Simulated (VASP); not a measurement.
# Mg₃₁VO₃₂: zero-field splitting by spin-spin coupling

Mg₃₁VO₃₂, defect, 64 atoms in the cell. PBE, spin-spin zero-field splitting; PAW potentials Mg, O, V_sv (PBE set).

Spin moment (muB): 3.

## Input

INCAR.step1:
```
SYSTEM = Mg31VO32
ALGO = Normal
EDIFF = 1E-6
EDIFFG = -0.01
ENCUT = 400
GGA = PE
IBRION = 2
ISMEAR = 0
ISPIN = 2
ISYM = 0
LASPH = .TRUE.
LCHARG = .FALSE.
LMAXMIX = 4
LORBIT = 11
LREAL = Auto
LWAVE = .TRUE.
MAGMOM = 0.0469 0.0469 0.0469 0.0469 0.0469 0.0469 0.0469 0.0469 0.0469 0.0469 0.0469 0.0469 0.0469 0.0469 0.0469 0.0469 0.0469 0.0469 0.0469 0.0469 0.0469 0.0469 0.0469 0.0469 0.0469 0.0469 0.0469 0.0469 0.0469 0.0469 0.0469 0.0469 0.0469 0.0469 0.0469 0.0469 0.0469 0.0469 0.0469 0.0469 0.0469 0.0469 0.0469 0.0469 0.0469 0.0469 0.0469 0.0469 0.0469 0.0469 0.0469 0.0469 0.0469 0.0469 0.0469 0.0469 0.0469 0.0469 0.0469 0.0469 0.0469 0.0469 0.0469 0.0469
NBANDS = 158
NELM = 200
NSW = 80
NUPDOWN = 3
PREC = Normal
SIGMA = 0.01
```

INCAR.step2, as INCAR.step1 but for:
```
- EDIFFG = -0.01
- IBRION = 2
- ISYM = 0
- LASPH = .TRUE.
- LCHARG = .FALSE.
- LREAL = Auto
- LWAVE = .TRUE.
- NSW = 80
+ ISYM = 3
+ LASPH = True
+ LCHARG = False
+ LDMATRIX = True
+ LREAL = False
+ LWAVE = False
+ PRECFOCK = Fast
```

KPOINTS:
```
k-points
0
Gamma
  1 1 1
```

POSCAR.step1:
```
Mg31VO32
1.0
    8.5000000000      0.0000000000      0.0000000000
    0.0000000000      8.5000000000      0.0000000000
    0.0000000000      0.0000000000      8.5000000000
Mg O V
31 32 1
Direct
    0.0009829800      0.2508973100      0.2496451000
    0.2505081300      0.0009928800      0.2508999600
    0.2463690200      0.2489526300     -0.0009127800
   -0.0002709700      0.0002106900      0.5010840400
    0.0007266900      0.2498506400      0.7500272300
    0.2520695500     -0.0007209000      0.7503582200
    0.2518417600      0.2504069700      0.4975958600
    0.0004410900      0.4995442900     -0.0001330600
    0.0012364900      0.7505523900      0.2496893600
    0.2510494200      0.5005120900      0.2501237000
    0.2503541300      0.7502977800     -0.0003994400
   -0.0005401200      0.5000296000      0.4988773600
   -0.0014810400      0.7515304800      0.7497180100
    0.2499717600      0.4998411200      0.7500275400
    0.2500267200      0.7500766200      0.4990530000
    0.5010965000     -0.0008142300      0.0012175400
    0.4977425700      0.2487511500      0.2511672000
    0.7498257100     -0.0007894400      0.2504413800
    0.7487699700      0.2500904400     -0.0026060600
    0.4994678100     -0.0007645200      0.5006348400
    0.5010303200      0.2489946500      0.7518928400
    0.7493034900     -0.0024187300      0.7472003400
    0.7518105400      0.2498970200      0.4992384400
    0.4991201200      0.4987150400      0.0015908600
    0.4999013100      0.7521061300      0.2497658800
    0.7472349500      0.5009934500      0.2495668300
    0.7497210900      0.7518438500     -0.0003098700
    0.5013670500      0.4999941300      0.4991153200
    0.5005968400      0.7492933100      0.7514450500
    0.7511292800      0.5000738000      0.7507175300
    0.7506642400      0.7496757400      0.5010531100
    0.2497326000      0.0007249500     -0.0011180500
    0.2501200300      0.2504895200      0.2490724100
   -0.0004874400     -0.0006247600      0.2508595900
   -0.0008433300      0.2505196900      0.0017985600
    0.2504248700     -0.0018904600      0.5001541300
    0.2512312900      0.2496705100      0.7513126300
    0.0007351600      0.0005037800      0.7497013100
   -0.0005936600      0.2497082100      0.5000840700
    0.2506257800      0.5005055800     -0.0003427500
    0.2500886600      0.7504683800      0.2481011200
   -0.0008906300      0.4990736100      0.2497740700
   -0.0003097900      0.7497114100     -0.0010115400
    0.2508070700      0.5003428500      0.4980837000
    0.2500323700      0.7486919300      0.7520200200
   -0.0005184300      0.4995545800      0.7501168300
   -0.0002169100      0.7499499900      0.5018393000
    0.7502850600      0.0010016700      0.0013457100
    0.7488731100      0.2520072400      0.2508298000
    0.5011463600     -0.0009952500      0.2509822300
    0.5005071900      0.2493890500      0.0027068400
    0.7506880900     -0.0002602100      0.5002498100
    0.7510926100      0.2513516100      0.7507063600
    0.5014542600      0.0017519600      0.7485698600
    0.4994512800      0.2489174600      0.5001373500
    0.7517209900      0.5007915900     -0.0012069400
    0.7496779200      0.7512335000      0.2493982400
    0.4999097600      0.5003817000      0.2478805900
    0.5009406900      0.7504262500      0.0006923800
    0.7488721700      0.4991200100      0.4993213700
    0.7503183100      0.7501062900      0.7501739000
    0.5021314300      0.5015593900      0.7491776200
    0.4992547000      0.7520420300      0.4996506200
    0.0016456900      0.0019042600     -0.0006145300
```

Commands (each step's output is kept before the next begins):
```
cat potpaw_PBE.64/Mg/POTCAR potpaw_PBE.64/O/POTCAR potpaw_PBE.64/V_sv/POTCAR > POTCAR
cp INCAR.step1 INCAR
cp POSCAR.step1 POSCAR
mpirun -np 4 vasp_gam > vasp.out
cp CONTCAR POSCAR
rm WAVECAR CHG
cp INCAR.step2 INCAR
mpirun -np 4 vasp_gam > vasp.out
```

## Result

- D (MHz): 21
- D (cm^-1): 0.001
- E (MHz): 4

Limits: The ideal site is cubic, where D and E vanish by symmetry, so these values show only what distortion is left; the spin-orbit part of D isn't included; other total spins weren't compared; the defect repeats every 8.5 Å, so neighbours still act on it.

VASP 6.6.1 took 335 s on 4 cores (Intel Xeon Platinum 8488C (Sapphire Rapids)), a shared host.
